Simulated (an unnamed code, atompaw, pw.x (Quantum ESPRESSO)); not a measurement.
## What a changed setting does to a pw.x run (bcc Al)

Potential: PAW, atompaw 4.2.0.5, PBE; core [Ne], reference 3s2 3p1; waves: 3s (bound): rc 2.20 bohr; 3s channel at -0.25 Ry: rc 2.20 bohr; 3p (bound): rc 2.20 bohr; 3p channel at 0.2 Ry: rc 2.20 bohr; 3d channel at 0.35 Ry: rc 2.20 bohr; 3d channel at 6.52 Ry: rc 2.20 bohr; local part: troulliermartins scheme with l = 3 at 1 Ry, radius 2.00 bohr; core correction: smooth core density matched at 1.60 bohr; augmentation: besselshape compensation charge, radius 2.10 bohr; PAW radius 2.20 bohr; waves and projectors: custom rrkj gramschmidtortho.

The reference run (k-mesh 14³, cutoffs 40/400 Ry, Fermi–Dirac 0.01 Ry, mixing_beta 0.4, conv_thr 1e-9, no spin) gives 0.05 GPa at 16.945 Å³/atom, where all-electron LAPW gives 0.07 GPa. This run, with its own iteration cap, changes electron_maxstep to 2, a wrong or extreme entry chosen on purpose.

```
&control
  calculation='scf', prefix='x', pseudo_dir='./', outdir='./tmp', tstress=.true., disk_io='none'
/
&system
  ibrav=0, nat=1, ntyp=1, ecutwfc=40, ecutrho=400, nbnd=8,
  occupations='smearing', smearing='fd', degauss=0.01
/
&electrons
  conv_thr=1e-09, mixing_beta=0.4, electron_maxstep=2
/
ATOMIC_SPECIES
Al 1.0 Al.UPF
CELL_PARAMETERS angstrom
  -1.61805716 1.61805716 1.61805716
  1.61805716 -1.61805716 1.61805716
  1.61805716 1.61805716 -1.61805716
ATOMIC_POSITIONS crystal
Al 0.0000 0.0000 0.0000
K_POINTS automatic
14 14 14 0 0 0
```

```bash
pw.x < Al.scf.in > Al.scf.out
```

Q: How does the run end?

A: It does not reach self-consistency within its iteration cap.

```
Message from routine setup:
     using ibrav=0 with symmetry is DISCOURAGED, use correct ibrav instead
     lattice parameter (alat)  =       5.2961  a.u.
     unit-cell volume          =     114.3505 (a.u.)^3
     number of electrons       =         3.00
     number of Kohn-Sham states=            8
     kinetic-energy cutoff     =      40.0000  Ry
     charge density cutoff     =     400.0000  Ry
     scf convergence threshold =      1.0E-09
     Exchange-correlation= SLA PW PBX PBC
     number of k points=   104  Fermi-Dirac smearing, width (Ry)=  0.0100
     negative rho (up, down):  1.084E-03 0.000E+00
     iteration #  1     ecut=    40.00 Ry     beta= 0.40
     negative rho (up, down):  1.895E-03 0.000E+00
     total energy              =     -39.49756141 Ry
     estimated scf accuracy    <       0.00562703 Ry
     iteration #  2     ecut=    40.00 Ry     beta= 0.40
     negative rho (up, down):  3.679E-03 0.000E+00
     total energy              =     -39.49690739 Ry
     estimated scf accuracy    <       0.00184720 Ry
     convergence NOT achieved after   2 iterations: stopping
     Message from routine punch:
     Nothing written, as per user request (disk_io='none')
```

The run took about 3.5 s on one core of a shared host (Intel(R) Xeon(R) 6975P-C, 192 threads, 1512 GiB, load 46).

The version of Quantum ESPRESSO was 7.5.
